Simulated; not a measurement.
## Structures of InGeO: which is lowest?

Plane-wave DFT with scalar-relativistic PAW potentials, cutoff 420 eV, Γ-centred meshes chosen by cell and gap, Gaussian smearing with energies taken to zero width. Every cell was relaxed (cell and atoms) in a run of its own, within the symmetry of its start. Functional: PBE.

Relaxed structures (starts from databases or built by putting these elements on another compound's sites):
A. P4/nmm, 6 atoms in the computed cell, a = 3.853 Å, c = 8.087 Å; sites (symmetry × multiplicity) In 4mm × 2, Ge 4mm × 2, O -4m2 × 2; start: built
B. P4/nmm, 6 atoms in the computed cell, a = 4.538 Å, c = 5.502 Å; sites (symmetry × multiplicity) In 4mm × 2, Ge -4m2 × 2, O 4mm × 2; start: built

Task: Rank them by energy. Could pressure change the order?

Result:
| structure | group | E − E(lowest) (meV/atom) | V (Å³/atom) | gap on mesh (eV) |
| --- | --- | --- | --- | --- |
| A | P4/nmm | 0.0 | 20.01 | 0.00 |
| B | P4/nmm | 399 | 18.89 | 0.00 |

A is lowest, 399 meV/atom under B. B is denser by 1.13 Å³/atom, so pressure favours it: ΔE/ΔV, with ΔE in eV and 1 eV/Å³ = 160.2 GPa, gives about 57 GPa for equal enthalpy if both cells were rigid; at such pressures compression changes ΔV much, so this is a scale only. Other structures may lie lower than all of these, and vibrations aren't counted.

Of two timed runs behind this (PBE cell relaxation; inputs of 6 atoms), the shorter took 1.7 min of wall time and the longer 2.3 min, on one thread of Arm Neoverse V2. Launch command: `dft run input.yaml --threads 1 --pin off --max-ram 2560MiB --backend cpu --events-out ev --progress --plain --runs-dir out`. The hosts were shared, and the program was a development build.
